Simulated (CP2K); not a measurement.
AlO, 2 atoms in the cell. The typed cell holds 2 atoms: a = 2.769 Å, b = 2.769 Å, c = 2.769 Å, α = 90.00°, β = 90.00°, γ = 90.00°. The cell was built by a generator and needn't be a form met in nature. The cell isn't the ideal one: atoms moved at random, drawn with an rms of 0.05 Å.

| Property | Result |
| --- | --- |
| Program | CP2K 2026.2 |
| Task | single point |
| Functional | PBE |
| Potentials or basis | POTENTIAL_UZH Al GTH-PBE-q3, O GTH-PBE-q6; TZVP-MOLOPT-PBE-GTH basis |
| Density cutoff | 8163 eV |
| k mesh | 10 × 10 × 10 |
| Occupations | fermi-dirac, width 0.05 eV |
| Spin | no spin polarisation |
| SCF solver | diagonalisation with k points |
| Quickstep method | GPW |
| EPS_DEFAULT | 1.0E-10 |
| EPS_SCF | 1.0E-6 |
| MAX_SCF | 100 |
| SCF_GUESS | ATOMIC |
| k points reduced by the point group | yes |
| Mesh centred on Gamma | yes |
| CHOLESKY | OFF |
| EPS_EIGVAL | 1.0E-7 |
| MIXING METHOD | BROYDEN_MIXING |
| MIXING ALPHA | 0.4 |
| NBUFFER | 8 |
| NGRIDS | 5 |
| Basis sets | Al TZVP-MOLOPT-PBE-GTH-q3, O TZVP-MOLOPT-PBE-GTH-q6 |
| Potentials | Al GTH-PBE-q3 of POTENTIAL_UZH, O GTH-PBE-q6 of POTENTIAL_UZH |
| ADDED_MOS | [10] |
| REL_CUTOFF (Ry) | 60 Ry |
| MIXING BETA (1/bohr) | 1.5 1/bohr |
| CUTOFF of the grids | 600 Ry |

Potentials or basis: POTENTIAL_UZH Al GTH-PBE-q3, O GTH-PBE-q6; TZVP-MOLOPT-PBE-GTH basis.

The run is started by

```bash
$ OMP_NUM_THREADS=1 cp2k.psmp -i alo_scf.inp -o alo_scf.out
```

Hardware: 1 thread of Arm Neoverse V1 (shared host).

**Question.** Estimate the wall time of this run.

**Answer.** Run time: 82 s on 1 thread of Arm Neoverse V1, on a shared host, peak memory 0.3 GiB. Counts: scf iterations 14, k points 504, basis 34, bands 15, force evaluations 1.
